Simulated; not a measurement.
# ThSiO4 (zircon): other levels of theory at one geometry

An exercise on one series of results from a longer session: the logs are not shown, and one member is left open.

Method: DFT at several levels, plane waves, PAW.

## The structure to begin with

Symmetry: I4_1/amd, No. 141, tetragonal system. Conventional cell: a = 7.197 Å, b = 7.197 Å, c = 6.352 Å, α = 90.00°, β = 90.00°, γ = 90.00°. Si (site symmetry -4m2) has 4 O at 1.65 Å as nearest neighbours. Th (site symmetry -4m2) is surrounded by 8 O at 2.39 to 2.47 Å. O (site symmetry m) is surrounded by 1 Si at 1.65 Å and 2 Th at 2.39 to 2.47 Å.

Structure file:

```
Si Th O
1.0
    -3.59835    3.59835    3.17581
     3.59835   -3.59835    3.17581
     3.59835    3.59835   -3.17581
Si Th O
2 2 8
Direct
  0.50000 0.50000 0.00000
  0.25000 0.75000 0.50000
  0.75000 0.25000 0.50000
  0.00000 0.00000 0.00000
  0.15706 0.33341 0.82366
  0.59294 0.91659 0.67634
  0.24025 0.91659 0.32366
  0.50975 0.33341 0.17634
  0.66659 0.84294 0.17634
  0.08341 0.75975 0.67634
  0.08341 0.40706 0.32366
  0.66659 0.49025 0.82366
```

An earlier run at PBE left this cell at 13.707 Å³/atom and 0.02 GPa (4×4×4 mesh), mesh gap 4.92 eV.

Levels to run: PBE+SOC; r²SCAN; PBEsol; LDA. Hardware: 8 threads of an x86-64 CPU, shared host.

Set-up of the first run:

The input, input.yaml:

```yaml
crystal:
  lattice:
    - [-3.5983517593, 3.5983517593, 3.1758142811]
    - [3.5983517593, -3.5983517593, 3.1758142811]
    - [3.5983517593, 3.5983517593, -3.1758142811]
  atoms:
    - { symbol: Si, position: [0.5, 0.5, 0.0] }
    - { symbol: Si, position: [0.25, 0.75, 0.5] }
    - { symbol: Th, position: [0.75, 0.25, 0.5] }
    - { symbol: Th, position: [0.0, 0.0, 0.0] }
    - { symbol: O, position: [0.1570648904, 0.333406547, 0.8236583434] }
    - { symbol: O, position: [0.5929351096, 0.916593453, 0.6763416566] }
    - { symbol: O, position: [0.2402517964, 0.916593453, 0.3236583434] }
    - { symbol: O, position: [0.5097482036, 0.333406547, 0.1763416566] }
    - { symbol: O, position: [0.666593453, 0.8429351096, 0.1763416566] }
    - { symbol: O, position: [0.083406547, 0.7597482036, 0.6763416566] }
    - { symbol: O, position: [0.083406547, 0.4070648904, 0.3236583434] }
    - { symbol: O, position: [0.666593453, 0.4902517964, 0.8236583434] }
basis:
  ecutwfc: 420
  ecutrho_ratio: 4
kpoints:
  mp_grid: { grid: [4, 4, 4] }
hamiltonian:
  xc: pbe
scf:
  occupations: { method: gaussian, width: 0.05 }
output:
  forces: true
  stress: true
  eigenvalues: true
  populations: true
  hubbard: { sites: [{ species: Th, l: f }] }
  dos: { projected: true, de: 0.02 }
magnetization:
  noncollinear: true
  spin_orbit: true
```

Steps of the session up to this table: PBE+SOC; r²SCAN; PBEsol; LDA.

One table of the session follows, with a row left open; its other results are not shown here.

| level | gap on the mesh (eV) | pressure (GPa) |
| --- | --- | --- |
| PBE | 4.92 | 0.0 |
| LDA | 4.82 | -8.7 |
| PBEsol | 4.85 | -4.5 |
| PBE+SOC | 4.95 | -0.1 |
| r²SCAN | ? | ? |

**Question.** Estimate the row for r²SCAN.

As computed: gap on the mesh (eV): 5.58; pressure (GPa): -3.4. In the column «gap on the mesh (eV)» it is the highest.

The pressure runs from -8.7 GPa (LDA) to 0.0 GPa (PBE); a negative pressure means that level wants a smaller cell, a positive one a larger cell. The gap is widest with r²SCAN (5.58 eV) and narrowest with LDA (4.82 eV). Total energies of different levels have different zeros and can't be compared.

Wall time of the runs with 12 atoms in the input: PBEsol single point, 1.3 s; LDA single point, 1.4 s; r2SCAN single point, 2.4 s; PBE single point, 3.8 s; PBE single point with spin-orbit coupling, 7.3 s. They ran on 8 threads (processor not recorded). The times give a sense of scale, and aren't a controlled comparison. The program was a development build.
